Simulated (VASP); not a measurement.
A run of VASP 6.6.1 is set up as follows.

File INCAR:

```
PREC     = Accurate       # precision mode
ENCUT    = 520            # plane-wave cutoff, eV
EDIFF    = 1E-6           # SCF threshold, eV
ISMEAR   = 0              # smearing method
SIGMA    = 0.05           # smearing width, eV
LREAL    = F              # projectors in reciprocal space
LASPH    = T              # aspherical terms in the spheres
NELM     = 100            # most SCF steps
ALGO     = Normal         # electronic algorithm
ISIF     = 2              # what is computed and relaxed
LWAVE    = F              # write WAVECAR
LCHARG   = F              # write CHGCAR
GGA      = PE             # functional
NBANDS   = 23             # bands
```

Contents of KPOINTS:

```
Automatic mesh
0
Gamma
  6 6 6
```

File POSCAR:

```
In2Se
1.0
    0.0000000000      3.0495641219      3.0495641219
    3.0495641219      0.0000000000      3.0495641219
    3.0495641219      3.0495641219      0.0000000000
Se In
1 2
Direct
    0.0000000000      0.0000000000      0.0000000000
    0.2500000000      0.2500000000      0.2500000000
    0.7500000000      0.7500000000      0.7500000000
```

Potentials or basis: VASP PAW PBE potentials, release 64 (Se, In_d).

Run with:

```bash
$ cat potpaw_PBE.64/Se/POTCAR potpaw_PBE.64/In_d/POTCAR > POTCAR
$ mpirun -np 1 vasp_std > vasp.out
```

Problem. What does it give for the pressure?

Solution. 47.1 GPa.

Problem. Predict the band gap on the k mesh.

Solution. None (metal or under the smearing width).

Caveat: the pressure on the cell as given is tens of GPa.

The PBE single point behind this (3 atoms in its input) took 20 s on one MPI rank of AMD EPYC 7R43 (Zen 3). The host was shared with other jobs, which can slow a run.
